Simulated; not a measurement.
Two free-standing sheets computed with a PAW code: PbF2 (2H monolayer, relaxed with r2SCAN, a = 3.698 Å); YN (honeycomb monolayer, relaxed with r2SCAN, a = 3.795 Å). Levels count from the vacuum; they are Kohn-Sham or hybrid levels of free sheets, without interface dipoles, strain from stacking or quasiparticle shifts. The cells were built from prototypes, so some may not be known phases; no magnetic order is allowed.

```csv
level,PbF2 valence top (eV),PbF2 conduction bottom (eV),YN valence top (eV),YN conduction bottom (eV)
PBE,-7.87,-4.33,-3.21,-2.41
r2SCAN,-8.19,-4.31,-3.33,-2.19
HSE06,-8.80,-4.17,-3.92,-2.10
HSE06+SOC,-8.75,-4.41,-3.85,-2.10
PBE0,-9.18,-3.83,-4.32,-1.77
```

**Question.** Work out the band offsets of the pair with HSE06+SOC.

**Answer.** Valence offset: -3.85 − (-8.75) = 4.90 eV, with YN on top. Conduction offset: |-4.41 − (-2.10)| = 2.31 eV, with PbF2 lower.

**Question.** Which type of alignment is that, and where do carriers collect?

**Answer.** Type III: the conduction bottom of PbF2 lies 0.56 eV below the valence top of YN, so charge would flow and shift the levels. The levels disagree: PBE type III, r2SCAN type III, HSE06 type III, HSE06+SOC type III, PBE0 type II.

**Question.** What is the lattice mismatch?

**Answer.** (3.795 − 3.698)/3.698 = +2.6 %, so a stack forms a moiré pattern or strains both layers.

**Question.** Do the edges of PbF2 straddle the water redox levels at pH 0, −4.44 and −5.67 eV?

**Answer.** The conduction bottom, -4.41 eV, lies 0.03 eV above H⁺/H₂, and the valence top, -8.75 eV, 3.08 eV below O₂/H₂O: too close to call, since an edge lies within 0.15 eV of a redox level.

Only the levels marked +SOC include spin-orbit coupling.

Where an edge lies off the special points, it is a point of the mesh or the k point where a search put PBE's edge or least direct gap, reused for the other functionals, whose own edges may lie a little apart; PBE's own value is read along its path and can be a few hundredths of an eV high.

The meshes of the hybrids are coarse, so their gaps aren't converged to the digits shown.

Timing: 14 timed runs behind this (inputs of 2 to 3 atoms) took 5.5 to 50 s of wall time each (median 27 s), on 2 threads of AMD EPYC 7R13 (Zen 3), plus one NVIDIA H100 GPU for 10 of the runs. Of these: PBE band structure (2 runs), 5.5 to 8.5 s each on 2 threads; r2SCAN relaxation (2 runs), 13 to 14 s each on one NVIDIA H100 GPU, with 2 threads; HSE06 single point (2 runs), 25 to 32 s each on one NVIDIA H100 GPU, with 2 threads; PBE relaxation (2 runs), 29 to 39 s each on one NVIDIA H100 GPU, with 2 threads. The times give a sense of scale, and aren't a controlled comparison. The hosts were shared with other jobs. The program was a development build.
